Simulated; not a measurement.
# SrRh2 (MgCu2 type): from the first guess to the electronic structure

What volume does SrRh2 (MgCu2 type) take, and is it a metal or an insulator at this level? The pressure is brought towards zero step by step, and the electronic structure follows.

Method: DFT PBE, scalar-relativistic, plane waves, PAW.

1 further run of the same task is left out (set aside as unsound or not needed).

### Step 1. The structure to begin with

The structure is cubic, space group Fd-3m (No. 227). The conventional cell has a = 7.721 Å, b = 7.721 Å, c = 7.721 Å, α = 90.00°, β = 90.00°, γ = 90.00°. Sr (site symmetry -43m) is surrounded by 12 Rh at 3.20 Å and 4 Sr at 3.34 Å. Rh (site symmetry -3m) is surrounded by 6 Rh at 2.73 Å.

Coordinates:

```cif
data_structure
_symmetry_space_group_name_H-M 'Fd-3m:1'
_symmetry_Int_Tables_number 227
_cell_length_a 7.7206
_cell_length_b 7.7206
_cell_length_c 7.7206
_cell_angle_alpha 90.000
_cell_angle_beta 90.000
_cell_angle_gamma 90.000
_cell_volume 460.20
loop_
_atom_site_label
_atom_site_type_symbol
_atom_site_symmetry_multiplicity
_atom_site_Wyckoff_symbol
_atom_site_fract_x
_atom_site_fract_y
_atom_site_fract_z
_atom_site_occupancy
Sr1 Sr 8 a 0.25000 0.25000 0.25000 1
Rh1 Rh 16 d 0.12500 0.62500 0.12500 1
```

### Step 2. The first run

input.yaml reads:

```yaml
crystal:
  lattice:
    - [0.0, 3.8602841031, 3.8602841031]
    - [3.8602841031, 0.0, 3.8602841031]
    - [3.8602841031, 3.8602841031, 0.0]
  atoms:
    - { symbol: Sr, position: [0.75, 0.75, 0.75] }
    - { symbol: Sr, position: [0.5, 0.5, 0.5] }
    - { symbol: Rh, position: [0.125, 0.125, 0.125] }
    - { symbol: Rh, position: [0.625, 0.125, 0.125] }
    - { symbol: Rh, position: [0.125, 0.625, 0.125] }
    - { symbol: Rh, position: [0.125, 0.125, 0.625] }
basis:
  ecutwfc: 420
  ecutrho_ratio: 4
kpoints:
  mp_grid: { grid: [6, 6, 6] }
hamiltonian:
  xc: pbe
scf:
  occupations: { method: gaussian, width: 0.05 }
output:
  forces: true
  stress: true
  eigenvalues: true
```

Launch:

```console
$ dft run input.yaml --threads 4 --pin off --max-ram 7168MiB --backend cpu --events-out ev --progress --plain --runs-dir out
```

Log (excerpt; [...] marks lines left out):

```text
Warning: RAYON_NUM_THREADS=4 ignored (pool sized by the plan → 4); use --threads N
[...]
Pseudopotentials: kind: paw
Pseudopotential: Sr, paw, valence charge 10, recommended cutoff 420 eV (normal), Sr.paw
Pseudopotential: Rh, paw, valence charge 17, recommended cutoff 420 eV (normal), Rh.paw
Functional definition: PBE
[...]
Crystal: 6 atoms, lattice volume = 115.050 Å³
Basis set: ecut = 420 eV, 2229 PW (Γ), exchange–correlation on 80×80×80 points (8 copies of the dense FFT grid, shifted against one another)
Bands: 53, of which v1, the nominal top of the filled ones, is band 44 counted from 1 (43 counted from 0)
Symmetry: 48 space group operations
Space group: Fd-3m (ITA 227), of the structure as read, at distance tolerance 4.9e-5 Å
k-points: 16 of 216
[...]
SCF iter   1: F=—  HF=-32701.397127 eV  |F-HF|=—  |Δ(HF+E_count)|=         —  Δρ=1.08e-2  dr2=8.94e-2  ethr=1.77e-3  ⟨swp⟩=8.0  Hψ=3626  notcnv=0  defer=10
[...]
SCF iter   6: F=-32701.391551 eV  HF=-32701.391551 eV  |F-HF|=1.27e-8  |Δ(HF+E_count)|=   6.36e-8  Δρ=4.87e-6  dr2=2.99e-8  ethr=1.14e-10  ⟨swp⟩=8.8  Hψ=4127  notcnv=0
[...]
SCF converged after 6 iterations
Free energy (F): -32701.391551 eV
[...]
E sigma→0 (E₀):  -32701.382727 eV
Entropy (-TS):   -0.017648 eV (-2.941 meV/atom)
Fermi energy:    15.039549 eV
[...]
--- Forces (eV/Å), atoms counted from 1 ---
  atom   1  Sr    -0.00000000    -0.00000000     0.00000000
  atom   2  Sr    -0.00000000     0.00000000     0.00000000
  atom   3  Rh     0.00000000     0.00000000     0.00000000
  atom   4  Rh     0.00000000    -0.00000000    -0.00000000
  atom   5  Rh     0.00000000    -0.00000000    -0.00000000
  atom   6  Rh     0.00000000     0.00000000     0.00000000
[...]
--- Stress (GPa, compression-positive) ---
        1.359654      -0.000000       0.000000
        0.000000       1.359654       0.000000
        0.000000      -0.000000       1.359654
  P = ⅓ Tr σ = 1.3597 GPa (13.597 kbar)
--- Band table (eV; the first three rows and the last of 16) ---
[...]
```

Run time: 0.96 s. Hardware: 4 threads of Intel Xeon 6975P-C (Granite Rapids), shared host; peak memory 0.51 GiB.

In short: volume 19.175 Å³/atom, pressure 1.36 GPa, metallic.

### Step 3. Stepping to 19.349 Å³/atom

input.yaml, as its differences from that of step 2:

```diff
@@ -2,5 +2,5 @@
   lattice:
-    - [0.0, 3.8602841031, 3.8602841031]
-    - [3.8602841031, 0.0, 3.8602841031]
-    - [3.8602841031, 3.8602841031, 0.0]
+    - [0.0, 3.871912707, 3.871912707]
+    - [3.871912707, 0.0, 3.871912707]
+    - [3.871912707, 3.871912707, 0.0]
   atoms:
```

Launch:

```console
$ dft run input.yaml --threads 4 --pin off --max-ram 7168MiB --backend cpu --events-out ev --progress --plain --runs-dir out
```

Log (excerpt; [...] marks lines left out):

```text
Warning: RAYON_NUM_THREADS=4 ignored (pool sized by the plan → 4); use --threads N
[...]
[... 4 set-up lines as earlier in the session ...]
[...]
Crystal: 6 atoms, lattice volume = 116.093 Å³
Basis set: ecut = 420 eV, 2229 PW (Γ), exchange–correlation on 80×80×80 points (8 copies of the dense FFT grid, shifted against one another)
Bands: 53, of which v1, the nominal top of the filled ones, is band 44 counted from 1 (43 counted from 0)
[... 2 set-up lines as earlier in the session ...]
k-points: 16 of 216
[...]
SCF iter   1: F=—  HF=-32701.402348 eV  |F-HF|=—  |Δ(HF+E_count)|=         —  Δρ=1.08e-2  dr2=8.86e-2  ethr=1.77e-3  ⟨swp⟩=8.1  Hψ=3636  notcnv=0  defer=10
[...]
SCF iter   6: F=-32701.397084 eV  HF=-32701.397084 eV  |F-HF|=1.26e-9  |Δ(HF+E_count)|=   1.41e-9  Δρ=4.51e-6  dr2=1.65e-8  ethr=1.14e-10  ⟨swp⟩=8.3  Hψ=4095  notcnv=0
[...]
SCF converged after 6 iterations
Free energy (F): -32701.397084 eV
[...]
E sigma→0 (E₀):  -32701.388189 eV
Entropy (-TS):   -0.017791 eV (-2.965 meV/atom)
Fermi energy:    14.870110 eV
[...]
--- Forces (eV/Å), atoms counted from 1 ---
  atom   1  Sr     0.00000000     0.00000000     0.00000000
  atom   2  Sr    -0.00000000     0.00000000     0.00000000
  atom   3  Rh     0.00000000    -0.00000000     0.00000000
  atom   4  Rh     0.00000000    -0.00000000    -0.00000000
  atom   5  Rh     0.00000000    -0.00000000    -0.00000000
  atom   6  Rh     0.00000000    -0.00000000    -0.00000000
[...]
--- Stress (GPa, compression-positive) ---
        0.348828      -0.000000       0.000000
        0.000000       0.348828       0.000000
        0.000000      -0.000000       0.348828
  P = ⅓ Tr σ = 0.3488 GPa (3.488 kbar)
--- Band table (eV; the first three rows and the last of 16) ---
[...]
```

Run time: 0.86 s. Hardware: 4 threads of Intel Xeon 6975P-C (Granite Rapids), shared host; peak memory 0.5 GiB.

In short: volume 19.349 Å³/atom, pressure 0.35 GPa, no gap.

### Step 4. Volume 19.411 Å³/atom

input.yaml, as its differences from that of step 3:

```diff
@@ -2,5 +2,5 @@
   lattice:
-    - [0.0, 3.871912707, 3.871912707]
-    - [3.871912707, 0.0, 3.871912707]
-    - [3.871912707, 3.871912707, 0.0]
+    - [0.0, 3.876046216, 3.876046216]
+    - [3.876046216, 0.0, 3.876046216]
+    - [3.876046216, 3.876046216, 0.0]
   atoms:
```

Launch:

```console
$ dft run input.yaml --threads 4 --pin off --max-ram 7168MiB --backend cpu --events-out ev --progress --plain --runs-dir out
```

Log (excerpt; [...] marks lines left out):

```text
Warning: RAYON_NUM_THREADS=4 ignored (pool sized by the plan → 4); use --threads N
[...]
[... 4 set-up lines as earlier in the session ...]
[...]
Crystal: 6 atoms, lattice volume = 116.465 Å³
Basis set: ecut = 420 eV, 2229 PW (Γ), exchange–correlation on 80×80×80 points (8 copies of the dense FFT grid, shifted against one another)
Bands: 53, of which v1, the nominal top of the filled ones, is band 44 counted from 1 (43 counted from 0)
[... 2 set-up lines as earlier in the session ...]
k-points: 16 of 216
[...]
SCF iter   1: F=—  HF=-32701.402724 eV  |F-HF|=—  |Δ(HF+E_count)|=         —  Δρ=1.08e-2  dr2=8.82e-2  ethr=1.77e-3  ⟨swp⟩=8.1  Hψ=3621  notcnv=0  defer=11
[...]
SCF iter   6: F=-32701.397483 eV  HF=-32701.397483 eV  |F-HF|=2.36e-10  |Δ(HF+E_count)|=   2.10e-8  Δρ=4.34e-6  dr2=1.45e-8  ethr=1.14e-10  ⟨swp⟩=8.2  Hψ=4102  notcnv=0
[...]
SCF converged after 6 iterations
Free energy (F): -32701.397483 eV
[...]
E sigma→0 (E₀):  -32701.388563 eV
Entropy (-TS):   -0.017841 eV (-2.974 meV/atom)
Fermi energy:    14.810387 eV
[...]
--- Forces (eV/Å), atoms counted from 1 ---
  atom   1  Sr    -0.00000000     0.00000000    -0.00000000
  atom   2  Sr    -0.00000000     0.00000000    -0.00000000
  atom   3  Rh     0.00000000    -0.00000000     0.00000000
  atom   4  Rh     0.00000000    -0.00000000     0.00000000
  atom   5  Rh     0.00000000    -0.00000000    -0.00000000
  atom   6  Rh     0.00000000    -0.00000000    -0.00000000
[...]
--- Stress (GPa, compression-positive) ---
        0.000562      -0.000000       0.000000
        0.000000       0.000562       0.000000
       -0.000000       0.000000       0.000562
  P = ⅓ Tr σ = 0.0006 GPa (0.006 kbar)
--- Band table (eV; the first three rows and the last of 16) ---
[...]
```

Wall time 0.83 s (4 threads of Intel Xeon 6975P-C (Granite Rapids), shared host); peak memory 0.52 GiB.

In short: volume 19.411 Å³/atom, pressure 0.00 GPa, no gap.

### Step 5. Pressure against volume so far

| step | level | mesh | relaxed | volume (Å³/atom) | pressure (GPa) |
| --- | --- | --- | --- | --- | --- |
| 2 | PBE | 6×6×6 | nothing | 19.175 | 1.36 |
| 3 | PBE | 6×6×6 | nothing | 19.349 | 0.35 |
| 4 | PBE | 6×6×6 | nothing | 19.411 | 0.00 |

How the cell compares, before and after:

| cell as typed | before | after | change |
| --- | --- | --- | --- |
| a (Å) | 5.459 | 5.482 | +0.4 % |
| b (Å) | 5.459 | 5.482 | +0.4 % |
| c (Å) | 5.459 | 5.482 | +0.4 % |
| volume (Å³/atom) | 19.175 | 19.411 | +1.2 % |
| shortest distance (Å) | 2.730 | 2.741 | +0.4 % |
| space group | Fd-3m | Fd-3m | same |

[end of part 1 of 2]
